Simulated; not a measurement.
# Trial structures of Nb2SiN2: starts and ends

The calculation used DFT PBE, scalar-relativistic, plane waves, PAW. Settings: cutoff 420 eV, Γ-centred meshes spaced at most about 0.3 Å⁻¹, and about 0.25 Å⁻¹ or finer for metals (2π included), Gaussian smearing. No spin polarisation in the final relaxations.

Each guess was relaxed in cell and atoms at zero pressure, within the symmetry of its start. Temperature and zero-point effects are left out. Coordination counts N atoms around Nb and Si (those within 1.25 times the shortest such distance or 1.15 times the sum of covalent radii; the shortest distance is added where it exceeds 1.18 times the sum of covalent radii).

```
guess     made from  start group  V start (Å³/atom)  end group  V end (Å³/atom)  coordination at the end  gap on mesh (eV)  E over the lowest end (meV/atom)
    1  CdN2Cl2 type         Cmmm               18.0       Cmmm             12.8               Nb 4, Si 2                 0                               393
    2   random cell         R-3m               14.4       R-3m             13.8               Nb 3, Si 2                 0                               317
    3   random cell       P4/mmm               15.5          ?                ?                        ?                 ?                                 ?
    4  La2SeO2 type        P-3m1               12.9      P-3m1             13.6    Nb 4, Si 6 from 3.1 Å                 0                                 0
    5  Gd2CCl2 type        P-3m1               12.6      P-3m1             16.8    Nb 3, Si 6 from 3.5 Å                 0                                82
```

Guess 3 as it starts:

```yaml
crystal:
  lattice:
    - [4.23701, 0.00000, 0.00000]
    - [0.00000, 4.23701, 0.00000]
    - [0.00000, 0.00000, 4.31831]
  atoms:
    - { symbol: Nb, position: [0.00000, 0.50000, 0.00000] }
    - { symbol: Nb, position: [0.50000, 0.00000, 0.00000] }
    - { symbol: Si, position: [0.00000, 0.00000, 0.50000] }
    - { symbol: N, position: [0.50000, 0.50000, 0.29028] }
    - { symbol: N, position: [0.50000, 0.50000, 0.70972] }
```

**Question.** Predict the end of this guess and its energy over the lowest end.

**Answer.** It ends in space group P4/mmm (No. 123), with a = 4.151 Å, c = 3.526 Å, 12.1 Å³/atom and no gap. It lies 0.39 eV/atom over the lowest end, above guess 2 and within the noise of guess 1. The shortest distance is 1.35 Å (N–N) in this end and 2.06 Å (Nb–N) in the lowest (guess 4). This end holds N–N pairs (shortest 1.35 Å); in the lowest (guess 4) the shortest N–N distance is 2.63 Å.

```cif
data_structure
_symmetry_space_group_name_H-M 'P4/mmm'
_symmetry_Int_Tables_number 123
_cell_length_a 4.1506
_cell_length_b 4.1506
_cell_length_c 3.5261
_cell_angle_alpha 90.000
_cell_angle_beta 90.000
_cell_angle_gamma 90.000
_cell_volume 60.75
loop_
_atom_site_label
_atom_site_type_symbol
_atom_site_symmetry_multiplicity
_atom_site_Wyckoff_symbol
_atom_site_fract_x
_atom_site_fract_y
_atom_site_fract_z
_atom_site_occupancy
Nb1 Nb 2 f 0.00000 0.50000 0.00000 1
Si1 Si 1 b 0.00000 0.00000 0.50000 1
N1 N 2 h 0.50000 0.50000 0.30813 1
```

The zero of energy is the elements' standard structures at the same level (N₂ as a molecule); no fitted shifts are applied.

**Question.** Is the lowest end bound against the elements?

**Answer.** Yes: its formation energy is −0.50 eV/atom. It lies below the elements, which doesn't yet make it stable against other compounds or structures.

For metals, differences of a few meV/atom aren't resolved. Weakly bound directions are ill-defined at this level, which has no dispersion term (P-3m1 at 16.8 Å³/atom), and this can change margins and order among such cells. A magnetic state wasn't ruled out in cells without spin, among them R-3m. Cells relaxed within their symmetry can be saddle points. A lower structure may well exist outside this small set. Some types were kept out of the candidates beforehand, so the set may lack a known form.

Time and hardware: 5 of the runs behind this (PBE cell relaxation; inputs of 5 atoms) took 26 to 95 s of wall time each (median 64 s), on one thread of Arm Neoverse V2. Launch command: `dft run input.yaml --threads 1 --pin off --max-ram 2560MiB --backend cpu --events-out ev --progress --plain --runs-dir out`. The hosts were shared, and the program was a development build.
